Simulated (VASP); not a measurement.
Write the native input for VASP 6.6.1 that does the following.

```yaml
Task: single point
Functional: PBE
Dispersion: D3(BJ)
Potentials_or_basis: VASP PAW PBE potentials, release 64 (H)
Cutoff: 520 eV
k_mesh: 1 × 1 × 1
Occupations: fermi-dirac, width 0.02 eV
Spin: no spin polarisation
Dipole_correction: no
Further_INCAR_settings: LREAL = Auto; ALGO = Normal; EDIFF = 1e-06; NBANDS = 22
```

The structure of H lies in POSCAR:

```
H
1.0
    6.2144650000      0.0000000000      0.0000000000
    0.0000000000      6.2144650000      0.0000000000
    0.0000000000      0.0000000000      6.2144650000
H
16
Direct
    0.8010821795      0.9137012738      0.5344305498
    0.8489996689      1.0213064296      0.5069492636
    0.5359614383      0.8441004550      0.1367286833
    0.4197827014      0.8397991665      0.1065004112
    0.4406482364      0.3922763393      0.2116981973
    0.4071662090      0.5085028545      0.2137362595
    0.7441975187      0.4560038979      1.0067887801
    0.7283970055      0.5209807928      0.9088758613
    0.1132504258      0.4197377319      0.9804711880
    0.1035351187      0.4149928663      0.8606615137
    0.9155600927      0.8228797544      0.1973951290
    0.9065859526      0.8140119536      0.0774413051
    0.2510053557      0.0220175156      0.4298528713
    0.2513002387      0.0408154888      0.3101942253
    0.8481645440      0.4177613162      0.4324738284
    0.7566447142      0.4966481638      0.4234271333
```

The cell was built by a generator and needn't be a form met in nature.

The input as run:

INCAR

```
SYSTEM = H
PREC     = Accurate       ! precision mode
ENCUT    = 520            ! plane-wave cutoff, eV
EDIFF    = 1E-6           ! SCF threshold, eV
ISMEAR   = -1             ! smearing method
SIGMA    = 0.02           ! smearing width, eV
LREAL    = Auto         
LASPH    = .True.         ! aspherical terms in the spheres
NELM     = 100            ! most SCF steps
ALGO     = Normal         ! electronic algorithm
ISIF     = 2              ! what is computed and relaxed
LWAVE    = .False.        ! write WAVECAR
LCHARG   = .False.        ! write CHGCAR
GGA      = PE             ! functional
IVDW     = 12             ! dispersion correction
NBANDS   = 22             ! bands
```

KPOINTS

```
regular mesh
0
Gamma
  1 1 1
  0 0 0
```

Potentials or basis: VASP PAW PBE potentials, release 64 (H).

The run is started by

```bash
$ cat potpaw_PBE.64/H/POTCAR > POTCAR
$ mpirun -np 1 vasp_gam > vasp.out
```

Results of the run:

```yaml
Pressure: 0.8 GPa
Largest_force: 0.331 eV/Å
Band_gap_on_the_k_mesh: 8.53 eV, direct
Dispersion_energy_per_atom: -0.015 eV
```

Wall time 8.8 s on 1 thread of Intel(R) Xeon(R) 6975P-C (Granite Rapids) (shared host), peak memory 0.27 GiB.
